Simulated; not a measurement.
Ga2AsP: competing structures

Theory: DFT PBE, scalar-relativistic, plane waves, PAW. All cells share a 420 eV cutoff and Γ-centred k meshes spaced at most about 0.3 Å⁻¹ (about 0.25 or finer for metals, 2π included). No spin polarisation.

Energies over the elements count from the elements' standard structures at the same level, with no fitted energy shifts. The references include black phosphorus.

Temperature and zero-point effects are left out. Larger cells and other orderings weren't all tried, so the list isn't exhaustive. Weakly bound directions are ill-defined at this level, which has no dispersion term (P4/nmm), and this can change margins and order among such cells. Kohn–Sham gaps at this level usually fall short of measured ones. The zero gap of P4/nmm may come from the functional, which often closes small gaps. The reference forms of As and P are held partly by dispersion forces, which this level lacks.

Invented guesses and database cells were relaxed alike, and ends that match in structure were merged. ΔE counts from the first row. Coordination counts As or P atoms around Ga (for each partner element, those within 1.25 times its shortest distance or 1.15 times the sum of covalent radii, where it is the nearest in units of that sum or under 1.3; a plus sign parts groups by distance over the sum of covalent radii; the shortest distance is added where it exceeds 1.18 times the sum of covalent radii; a slash parts the counts of unlike sites). The ends were matched against large subsets of the Crystallography Open Database and the Materials Project, so a missing match doesn't prove that a structure is unreported.

```tsv
#	reached from	type and space group	atoms	Å³/atom	coordination	ΔE (meV/atom)	gap on mesh (eV)	in databases	checks
1	P and As ordered on zinc blende sites	P-4m2 (No. 115)	4	22.2	Ga 4	0	0.81	no match	phonons real on a 2×2×1 q mesh, imaginary between its points (to 18i cm⁻¹, which can come from the interpolation)
2	a Materials Project cell	R3m (No. 160)	4	22.2	Ga 4	1	0.73	Materials Project	-
3	P and As ordered on wurtzite sites	P3m1 (No. 156)	4	22.2	Ga 4	12	0.71	no match	-
4	layered alpha-NaFeO2 type (R-3m)	R-3m (No. 166)	4	18.4	Ga 6	354	0.00	no match	-
5	LaInPd2 type (P6_3/mmc)	P6_3/mmc (No. 194)	8	18.5	Ga 6	381	0.00	no match	-
6	YCuAs2 type (P4/nmm)	P4/nmm (No. 129)	8	20.7	Ga 4	525	0.00	no match	-
7	random cell	Amm2 (No. 38)	4	20.7	Ga 4+1	550	0.00	no match	-
8	random cell	P3m1 (No. 156)	4	21.7	Ga 1/3 from 2.8 Å	596	0.00	no match	-
9	random cell	P-6m2 (No. 187)	4	18.1	Ga 4	646	0.00	no match	-
10	random cell	P6/mmm (No. 191)	4	25.6	Ga 3 from 2.9 Å	952	0.00	no match	-
```

The first two are tied within the noise. The first: Space group P-4m2 (No. 115), tetragonal, a = 3.976 Å, c = 5.625 Å. Ga is surrounded by 2 P at 2.41 Å and 2 As at 2.46 Å; around P lie 4 Ga at 2.41 Å; around As lie 4 Ga at 2.46 Å. Its energy over the elements is −0.383 eV/atom. It lies below the elements, which doesn't yet make it stable against other compounds or structures. It is an invented cell; the lowest one relaxed from a database has P and As ordered on zinc blende sites, space group R3m (No. 160) and lies 1 meV/atom higher.

```
Ga P As
1.0
     3.97599    0.00000    0.00000
     0.00000    3.97599    0.00000
     0.00000    0.00000    5.62547
Ga P As
2 1 1
Cartesian
  1.9880 0.0000 4.1682
  0.0000 1.9880 1.4573
  0.0000 0.0000 2.8127
  1.9880 1.9880 0.0000
```

The second: Space group R3m (No. 160), trigonal, a = 3.976 Å, c = 19.494 Å. Ga on its first site has 3 P at 2.42 Å and 1 As at 2.48 Å; Ga on its second site is surrounded by 1 P at 2.39 Å and 3 As at 2.45 Å; P is surrounded by 4 Ga at 2.39–2.42 Å; As has 4 Ga at 2.45–2.48 Å. Counting As or P atoms around Ga, the first and the second both have Ga 4. Shaken at random and relaxed again, row 1 came back. Shaken at random and relaxed again, row 3 came back. Cells without such a test can be saddle points. Some types were kept out of the candidates beforehand, so the set may lack a known form.
